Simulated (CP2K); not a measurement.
**TiP in CP2K: the effect of functional**

The system is TiP.

```xyz
2
Lattice="3.9249 0.0000 0.0000 1.9624 3.3990 0.0000 1.9624 1.1330 3.2046" Properties=species:S:1:pos:R:3 pbc="T T T"
Ti    3.9249    2.2660    1.6023
P     1.9624    1.1330    0.8012
```

The cell was built by a generator and needn't be a form met in nature.

Alike in all runs:

| Property | Result |
| --- | --- |
| Program | CP2K 2026.2 |
| Potentials or basis | POTENTIAL_UZH Ti GTH-PBE-q12, P GTH-PBE-q5; TZVP-MOLOPT-PBE-GTH basis |
| Density cutoff | 9184 eV |
| k mesh | 8 × 8 × 8 |
| Occupations | fermi-dirac, width 0.05 eV |
| Spin | no spin polarisation |

| functional | pressure (GPa) |
| --- | --- |
| PBE | 0.4 |
| LDA | -3.7 |
| PBEsol | -2.1 |
| BLYP | ? |
| optB88-vdW | 0.2 |
| vdW-DF-cx | -1.5 |
| SCAN | -0.9 |

**Question.** What does the run with functional BLYP give?

**Answer.** Pressure 3.7 GPa.

Caveats: the basis of atomic orbitals isn't converged, which shifts pressures, moduli and gaps; the potentials were made for another functional, which shifts forces and pressure (some runs).

Run times: 7 timed runs behind this (inputs of 2 atoms) took 31 s to 1.7 min of wall time each (median 35 s), on one thread of AMD EPYC 9R45 (Zen 5). Among them: PBE single point, 31 s; LDA band structure, 35 s; BLYP single point, 37 s; SCAN band structure, 1.7 min. Each time covers all that its run computed. The hosts were shared with other jobs.
